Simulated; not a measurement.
As (puckered monolayer) at its r2SCAN geometry, run in a PAW code at 2 levels of theory. All values are calculated for a non-magnetic cell, which may be hypothetical.

The HSE06+SOC input:
```yaml
crystal:
  lattice:
    - [4.8073432907, 0.0, 0.0]
    - [0.0, 3.63389884, 0.0]
    - [0.0, 0.0, 28.2703730404]
  atoms:
    - { symbol: As, position: [0.0760355692, 0.0, 0.3777315134] }
    - { symbol: As, position: [0.4239644308, 0.5, 0.3777315134] }
    - { symbol: As, position: [0.5760355692, 0.5, 0.2943501734] }
    - { symbol: As, position: [0.9239644308, 0.0, 0.2943501734] }
  periodic: [true, true, false]
kpoints:
  mp_grid: { grid: [4, 4, 1] }
  band_path:
    path: [[0.0, 0.0, 0.0], [0.5, 0.0, 0.0], [0.5, 0.5, 0.0], [0.0, 0.5, 0.0]]
    npoints: 1
hamiltonian:
  xc: hse06
scf:
  occupations: { method: fixed }
  n_extra_bands: 10
magnetization:
  noncollinear: true
  spin_orbit: true
output:
  eigenvalues: true
```

Main results, then, where recorded, the levels near the gap in eV from the Fermi energy (columns number the bands from 0), one row a point of the path (Γ, X, S, Y):
```
Crystal: 4 atoms, lattice volume = 493.866 Å³
Symmetry: 8 space group operations + 8 with time reversal
Magnetic group: BNS 53.322 (UNI 420)
```
```
Basis set: ecut = 420 eV, 9579 PW (Γ)
k-points: 9 of 16
SCF 1 stopped early in 6 iterations: F = -19424.831710 eV  dr2 = 2.50e-5
Exchange kernel: α = 0.2500, screened, ω = 0.2079 Å⁻¹, Wigner–Seitz truncation, v(0) = 1038.1175 eV·Å³, q-mesh 4×4×1
SCF 2 stopped early in 6 iterations: F = -19425.838208 eV  dr2 = 1.25e-5
hybrid outer 1: dexx = +1.938e-2 eV, tail = 2.59e-4 eV
SCF 3 converged in 4 iterations: F = -19425.839141 eV  dr2 = 4.76e-8
hybrid outer 2: dexx = +1.965e-6 eV, tail = 2.93e-7 eV, Δε = 4.91e-3 eV
Free energy (F): -19425.839142 eV
Fermi energy:    -5.109354 eV
```
```tsv
band_54	band_55	band_56	band_57	band_58	band_59	band_60	band_61	band_62	band_63	band_64	band_65
-1.619	-1.619	-1.169	-1.169	0.000	0.000	1.487	1.487	2.757	2.757	3.315	3.315
-1.942	-1.942	-0.737	-0.737	-0.737	-0.737	2.234	2.234	2.234	2.234	3.859	3.859
-4.220	-4.220	-1.421	-1.421	-1.289	-1.289	3.262	3.262	3.355	3.355	5.057	5.057
-2.573	-2.573	-1.899	-1.899	-1.899	-1.899	1.887	1.887	1.887	1.887	2.639	2.639
```

With HSE06+SOC the gap is 1.49 eV and direct, at Γ.

Question: In the first input these blocks are replaced (the band path and keys that only write files left aside):
```yaml
kpoints:
  mp_grid: { grid: [4, 6, 1] }
hamiltonian:
  xc: r2scan0
scf:
  occupations: { method: fixed }
  n_extra_bands: 5
output:
  forces: true
  stress: true
  eigenvalues: true
```
(magnetization left out)
What comes out?

Answer:
```
Basis set: ecut = 500 eV, 12519 PW (Γ)
k-points: 12 of 24
SCF 1 stopped early in 4 iterations: F = -19458.125066 eV  dr2 = 7.44e-5
Exchange kernel: α = 0.2500, full range, Wigner–Seitz truncation, v(0) = 17592.9399 eV·Å³, q-mesh 4×6×1
SCF 2 stopped early in 7 iterations: F = -19454.660569 eV  dr2 = 3.25e-6
hybrid outer 1: dexx = +1.509e-2 eV, tail = 1.03e-4 eV
SCF 3 converged in 7 iterations: F = -19454.660870 eV  dr2 = 4.42e-11
hybrid outer 2: dexx = +3.588e-6 eV, tail = 1.03e-7 eV, Δε = 3.71e-3 eV, ΔF = 1.79e-3 eV/Å
SCF 4 converged in 2 iterations: F = -19454.660870 eV  dr2 = 3.05e-10
hybrid outer 3: dexx = +7.606e-10 eV, tail = 8.14e-10 eV, Δε = 5.75e-5 eV, ΔF = 3.52e-5 eV/Å
Free energy (F): -19454.660870 eV
Fermi energy:    -5.617579 eV
--- Forces (eV/Å), atoms counted from 1 ---
  atom   1  As      0.15479      0.00000    -0.20691
  atom   2  As    -0.15479      0.00000    -0.20691
  atom   3  As      0.15479      0.00000      0.20691
  atom   4  As    -0.15479      0.00000      0.20691
--- 2D stress c σ (N/m, compression-positive) ---
       -0.861717       0.000000       0.000000
        0.000000      -0.907212       0.000000
        0.000000       0.000000       0.000000
  P = ½ c Tr σ = -0.8845 N/m
```
```tsv
band_27	band_28	band_29	band_30	band_31	band_32
-1.617	-1.173	0.000	2.307	3.638	4.165
-1.954	-0.731	-0.731	3.063	3.063	4.781
-4.409	-1.406	-1.406	4.187	4.187	5.959
-2.652	-1.959	-1.959	2.755	2.755	3.521
```
With r2SCAN0 the gap is 2.31 eV and direct, at Γ. With the atoms held, the mean in-plane stress is -0.9 N/m (compression positive). The stress of a hybrid is loosely converged here.

The hybrids run on coarser meshes, which limits their stresses and small splittings of levels.

Totals of different functionals, or with and without spin-orbit coupling, can't be compared.

Only the levels marked +SOC include spin-orbit coupling.

The meshes of the hybrids are coarse, so their gaps aren't converged to the digits shown.

For some runs the program warns that the potential is rough where the density is thin, which bears on empty states near the vacuum.

Timing: 5 timed runs behind this (inputs of 4 atoms) took 14 s to 1.8 min of wall time each (median 28 s), on 2 threads of AMD EPYC 7R13 (Zen 3), plus one NVIDIA H100 GPU for 4 of the runs. Of these: r2SCAN relaxation, 27 s on one NVIDIA H100 GPU, with 2 threads; r2SCAN0 single point, 66 s on one NVIDIA H100 GPU, with 2 threads. Each time covers all that its run computed. The hosts were shared with other jobs. The program was a development build.
